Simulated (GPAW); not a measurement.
Wanted: an ASE script for a GPAW 26.7.0 run.

| Quantity | Value |
| --- | --- |
| Task | relaxation of cell and atoms |
| Functional | PBE |
| Potentials or basis | GPAW PAW data sets (gpaw-data 1.2.1) |
| Cutoff | 800 eV |
| Basis | pw |
| k mesh | 8 × 8 × 7 |
| Occupations | fermi-dirac, width 0.05 eV |
| Spin | collinear spin, ferromagnetic start |
| Starting moments | [2.0, 0.0] μB |
| Maxiter | 150 |
| Optimizer | BFGS |
| Fmax | 0.02 eV/Å |
| Max steps | 60 |
| Convergence | density=1e-05 forces=0.0001 |

The system is CoO.

```
Co O
1.0
     2.82845    0.00000    0.00000
    -1.41423    2.44951    0.00000
     0.00000    0.00000    2.72172
Co O
1 1
Direct
  0.00000 0.00000 0.50000
  0.66667 0.33333 0.00000
```

The cell was built by a generator and needn't be a form met in nature.

One way to write it, as run:

run.py

```python
from ase import Atoms
from ase.filters import FrechetCellFilter
from ase.io import write
from ase.optimize import BFGS
from gpaw import GPAW, PW

atoms = Atoms(['Co', 'O'],
              cell=[[2.8284514434, 0.0, 0.0],
                    [-1.4142257217, 2.4495108034, 0.0],
                    [0.0, 0.0, 2.72172]],
              scaled_positions=[[0.0, 0.0, 0.5],
                                [0.6666666667, 0.3333333333, 0.0]],
              pbc=True)
atoms.set_initial_magnetic_moments([2.0, 0.0])

calc = GPAW(mode=PW(800),
            xc='PBE',
            kpts={'size': (8, 8, 7), 'gamma': True},
            occupations={'name': 'fermi-dirac', 'width': 0.05},
            nbands=17,
            convergence={'density': 1e-05, 'forces': 0.0001},
            maxiter=150,
            txt='gpaw.txt')
atoms.calc = calc
opt = BFGS(FrechetCellFilter(atoms), trajectory='relax.traj', logfile='-')
done = opt.run(fmax=0.02, steps=60)
calc.write('gs.gpw')
write('result.traj', atoms)
print('Converged:', done)
print('Cell:', atoms.cell.cellpar().round(4))
print('Volume:', round(atoms.get_volume(), 4))
print(atoms.get_scaled_positions().round(5))
```

Potentials or basis: GPAW PAW data sets (gpaw-data 1.2.1), pw.

Command:

```sh
$ OMP_NUM_THREADS=1 python run.py
```

Results of the run:

```json
{
  "Relaxed volume": "9.45 Å³/atom",
  "Relaxed cell": "a = 2.831 Å, b = 2.831 Å, c = 2.725 Å, α = 90.00°, β = 90.00°, γ = 120.00°",
  "Space group after relaxing (to 0.05 Å)": "P-6m2 (No. 187)",
  "Energy gained by relaxing": "0.1 meV/atom",
  "Ionic steps": "3",
  "Pressure after relaxing": "0.0 GPa",
  "Band gap on the k mesh": "none (metal or under the smearing width)",
  "Net moment": "3.00 μB per cell",
  "Site moments": "Co +2.54; O +0.31 μB"
}
```

Caveat: each step starts from the last one's moments, so a moment once lost doesn't come back; the real-space grid changes only in steps as the cell moves; a cell with one magnetic atom can't hold antiferromagnetic order, which such compounds often take; semilocal functionals often make such compounds metallic where correlation or magnetic order opens a gap, which also shifts bond lengths.

Run time: 76 s on 1 thread of Arm Neoverse V1, on a shared host, peak memory 0.22 GiB.
